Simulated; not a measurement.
Molecular dynamics on a 2×2×1 supercell (16 atoms) of AgCl (wurtzite), relaxed with r2SCAN. Forces come from PBE: a Langevin thermostat at fixed volume, 1700 K, steps of 3 fs. Classical nuclei, no spin polarisation; a few dozen steps show the first response, not equilibrium. The structure comes from a prototype and may be hypothetical.

```yaml
crystal:
  lattice:
    - [9.0394823181, 0.0, 0.0]
    - [-4.5197411591, 7.8284213245, 0.0]
    - [0.0, 0.0, 5.722495049]
  atoms:
    - { symbol: Ag, position: [0.1666666667, 0.3333333333, -0.0622204511] }
    - { symbol: Ag, position: [0.3333333333, 0.1666666667, 0.4377795489] }
    - { symbol: Cl, position: [0.1666666667, 0.3333333333, 0.4372204511] }
    - { symbol: Cl, position: [0.3333333333, 0.1666666667, 0.9372204511] }
    - { symbol: Ag, position: [0.1666666667, 0.8333333333, -0.0622204511] }
    - { symbol: Ag, position: [0.3333333333, 0.6666666667, 0.4377795489] }
    - { symbol: Cl, position: [0.1666666667, 0.8333333333, 0.4372204511] }
    - { symbol: Cl, position: [0.3333333333, 0.6666666667, 0.9372204511] }
    - { symbol: Ag, position: [0.6666666667, 0.3333333333, -0.0622204511] }
    - { symbol: Ag, position: [0.8333333333, 0.1666666667, 0.4377795489] }
    - { symbol: Cl, position: [0.6666666667, 0.3333333333, 0.4372204511] }
    - { symbol: Cl, position: [0.8333333333, 0.1666666667, 0.9372204511] }
    - { symbol: Ag, position: [0.6666666667, 0.8333333333, -0.0622204511] }
    - { symbol: Ag, position: [0.8333333333, 0.6666666667, 0.4377795489] }
    - { symbol: Cl, position: [0.6666666667, 0.8333333333, 0.4372204511] }
    - { symbol: Cl, position: [0.8333333333, 0.6666666667, 0.9372204511] }
kpoints:
  mp_grid: { grid: [3, 3, 2] }
hamiltonian:
  xc: pbe
scf:
  occupations: { method: fermi_dirac, width: 0.146 }
md:
  ensemble: nvt_langevin
  temperature: 1700
  timestep: 3.0
  n_steps: 40
  initial_velocities: maxwell_boltzmann
  seed: 7204
```

Run as `dft run input.yaml --threads 4 --pin off --max-ram 3686MiB --backend cpu --events-out ev --progress --plain --runs-dir out`. It ended after 7.6 min on 4 threads of Intel(R) Xeon(R) Processor @ 2.50GHz (Skylake/Cascade Lake), on a shared host; peak host memory 1.6 GiB.

```csv
step,t (fs),T (K),free energy F from step 0 (meV/atom),kinetic energy (meV/atom),largest force (eV/Å)
0,0,1594,0.0,206.0,0.00
1,3,1707,1.1,220.6,0.19
2,6,1814,4.8,234.4,0.36
3,9,1757,10.9,227.2,0.53
4,12,1675,19.2,216.5,0.67
5,15,1701,29.9,219.9,0.97
6,18,1479,42.7,191.2,1.32
7,21,1419,56.8,183.4,1.64
8,24,1307,71.4,168.9,1.92
9,27,1239,85.7,160.1,2.20
10,30,1340,100.3,173.2,2.53
11,33,1289,113.3,166.6,2.85
12,36,1169,122.0,151.1,3.04
13,39,1100,125.8,142.1,3.09
14,42,966,124.2,124.9,2.96
15,45,985,119.4,127.3,2.70
16,48,1103,113.2,142.5,2.30
17,51,1166,107.6,150.8,1.85
18,54,1333,103.5,172.3,1.43
19,57,1302,101.2,168.3,1.30
20,60,1339,102.8,173.1,1.39
21,63,1411,108.2,182.3,1.66
22,66,1274,115.5,164.6,2.03
23,69,1253,123.2,161.9,2.31
24,72,1248,130.6,161.3,2.53
25,75,1314,136.6,169.8,2.62
26,78,1155,139.7,149.2,2.57
27,81,1037,140.2,134.0,2.43
```

The temperature starts at 1594 K, is lowest at step 14 (966 K, 42 fs) and ends at 1037 K. The thermostat hasn't had time to restore it. The atoms start on their lattice sites with kinetic energy alone, so much of it first passes into potential energy. By the last step the atoms have moved 0.39 Å in the root mean square, the drift of the whole cell taken out, 0.65 Å at most. The job's limit cut the run after 27 of 40 steps.

Positions (Å) and forces (eV/Å) at step 27:
```
Ag  -0.181   2.637  -0.400     0.159   0.248  -0.124
Ag   2.243   1.319   3.007     0.188  -0.297  -0.161
Cl  -0.027   2.192   2.315    -0.057   0.455   0.388
Cl   2.310   1.695   5.588    -0.578  -0.403   0.201
Ag  -2.080   6.546  -0.117    -1.472   0.855  -0.629
Ag   0.086   4.939   2.230     0.141  -0.001   0.230
Cl  -2.276   6.306   2.305     0.580   0.558   0.997
Cl  -0.109   5.423   5.250     0.970  -1.156  -0.378
Ag   4.504   2.406  -0.640     0.925   0.113   0.083
Ag   6.482   1.492   2.588     1.171  -1.180   0.064
Cl   4.754   2.999   2.548    -1.084  -1.086  -0.418
Cl   6.876   1.141   5.521    -0.656   0.255  -0.171
Ag   2.206   6.233  -0.083    -1.422   0.329   0.596
Ag   4.541   5.269   2.712    -0.004   1.263  -0.241
Cl   2.317   6.246   2.904    -1.181   0.536  -0.970
Cl   4.392   5.833   5.245     2.319  -0.489   0.535
```
